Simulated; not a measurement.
## What DFT gives for K2RuCl6

```
K Ru Cl
1.0
     0.00000    4.92865    4.92865
     4.92865    0.00000    4.92865
     4.92865    4.92865    0.00000
K Ru Cl
2 1 6
Direct
  0.25000 0.25000 0.25000
  0.75000 0.75000 0.75000
  0.00000 0.00000 0.00000
  0.75700 0.24300 0.24300
  0.24300 0.75700 0.24300
  0.24300 0.75700 0.75700
  0.75700 0.24300 0.75700
  0.24300 0.24300 0.75700
  0.75700 0.75700 0.24300
```

Single point with PBE, no spin polarisation. Cutoff 420 eV, PAW datasets, 6×6×6 Γ-centred k mesh, methfessel-paxton filling (width 0.2469 eV).

Contacts: Ru–Cl at 2.40 Å: least valence density 0.54 e/Å³ and ELF 0.25 there. K–Cl at 3.49 Å: least valence density 0.04 e/Å³ and ELF 0.02 there, so no covalent bond. Both are smooth PAW fields, read partly inside the augmentation spheres.
Formation energy: -1.20 eV an atom against the elements' usual phases (free molecules for gases, crystals otherwise, with no correction for O₂ or N₂), so it is bound against them; other compounds may still compete. Relaxing would lower it.
Stress: The pressure is -1.6 GPa (compression positive), so with the atoms held at these fractions the cell would first shrink.
At the Fermi level: It is a metal, with about 11 states/eV a cell as the mean within 0.25 eV of the Fermi level, mostly Ru d (62 %) and Cl p (36 %).
Charges: Bader charges in e: K +0.88, Ru +1.23, Cl -0.50. In the mean Ru gives up most and Cl takes most.

Origin: a known structure type with other elements, at an estimated volume, so it need not be a known compound. Caveats: many states at the Fermi level without spin polarisation, so a magnetic state may lie lower; correlation that this level lacks may open a gap in such a compound; wide smearing.

The run behind this (9 atoms in its input) needed 70 s of wall time on one thread (processor not recorded). The program was a development build.
